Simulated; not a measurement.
**SnGe₃Se₄: competing structures**

These are results of DFT PBE, scalar-relativistic, plane waves, PAW, not measurements. All cells share a 420 eV cutoff and Γ-centred k meshes spaced at most about 0.3 Å⁻¹ (about 0.25 or finer for metals, 2π included). No spin polarisation.

Formation energies are uncorrected and refer to the elements' standard structures at the same level. The references include grey tin.

Temperature and zero-point effects are left out. Only the structures computed here compete, so a lower one can exist. For metals, differences of a few meV/atom aren't resolved. The zero gap of Pm-3m may come from the functional, which often closes small gaps. The reference form of Se is held partly by dispersion forces, which this level lacks.

Invented guesses were relaxed alike, and ends that match in structure were merged. ΔE counts from the first row. Coordination counts Ge or Se atoms around Sn (for each partner element, those within 1.25 times its shortest distance or 1.15 times the sum of covalent radii, where it is the nearest in units of that sum or under 1.3). The ends were matched against large subsets of the Crystallography Open Database and the Materials Project, so a missing match doesn't prove that a structure is unreported.

```csv
#,reached from,type and space group,atoms,Å³/atom,coordination,ΔE (meV/atom),gap on mesh (eV),in databases
1,Sn and Ge ordered on rock salt sites,R-3m (No. 166),8,23.9,Sn 6,0,0.06,no match
2,Sn and Ge ordered on rock salt sites,Pmmm (No. 47),8,24.0,Sn 6,10,0.00,no match
3,Sn and Ge ordered on rock salt sites,P4/mmm (No. 123),8,24.1,Sn 6,14,0.00,no match
4,Sn and Ge ordered on rock salt sites,I4/mmm (No. 139),8,24.1,Sn 6,15,0.00,no match
5,Sn and Ge ordered on rock salt sites,Pm-3m (No. 221),8,24.1,Sn 6,21,0.00,no match
```

The lowest: Space group R-3m (No. 166), trigonal, a = 4.070 Å, c = 40.045 Å. Sn has 6 Se at 2.99 Å; Ge on a site of symmetry 3m has 6 Se at 2.84–2.85 Å; Ge on a site of symmetry -3m has 6 Se at 2.85 Å; around Se on its first site lie 6 Ge at 2.84–2.85 Å; Se on its second site has 3 Ge at 2.85 Å and 3 Sn at 2.99 Å. Its energy over the elements is −0.261 eV/atom. Whether it is stable depends on the other phases of the system, which aren't compared here. An observed structure of this formula, if there is one, may be missing.

```
Sn Ge Se
1.0
     2.03484    1.17481   13.34834
    -2.03484    1.17481   13.34834
     0.00000   -2.34963   13.34834
Sn Ge Se
1 3 4
Cartesian
  0.0000 0.0000 20.0225
  0.0000 0.0000 29.9092
  0.0000 0.0000 0.0000
  0.0000 0.0000 10.1358
  0.0000 0.0000 14.9570
  0.0000 0.0000 25.0880
  0.0000 0.0000 35.2256
  0.0000 0.0000 4.8194
```

The second: Space group Pmmm (No. 47), orthorhombic, a = 4.073 Å, b = 5.778 Å, c = 8.171 Å. Around Sn lie 6 Se at 2.89–2.96 Å; Ge on a site of symmetry mm2 is surrounded by 6 Se at 2.86–2.91 Å; Ge on a site of symmetry mmm is surrounded by 6 Se at 2.81–2.89 Å; around Se on a site of symmetry mm2 lie 4 Ge at 2.81–2.89 Å and 2 Sn at 2.96 Å; 2 more sites not described. Counting Ge or Se atoms around Sn, the first and the second both have Sn 6. Cells relaxed within their symmetry can be saddle points.

```yaml
crystal:
  lattice:
    - [4.07282, 0.00000, 0.00000]
    - [0.00000, 5.77754, 0.00000]
    - [0.00000, 0.00000, 8.17127]
  atoms:
    - { symbol: Sn, position: [0.50000, 0.50000, 0.00000] }
    - { symbol: Ge, position: [0.00000, 0.00000, 0.74580] }
    - { symbol: Ge, position: [0.00000, 0.00000, 0.25420] }
    - { symbol: Ge, position: [0.50000, 0.50000, 0.50000] }
    - { symbol: Se, position: [0.00000, 0.50000, 0.73660] }
    - { symbol: Se, position: [0.50000, 0.00000, 0.00000] }
    - { symbol: Se, position: [0.00000, 0.50000, 0.26340] }
    - { symbol: Se, position: [0.50000, 0.00000, 0.50000] }
```

Some types were kept out of the candidates beforehand, so the set may lack a known form.
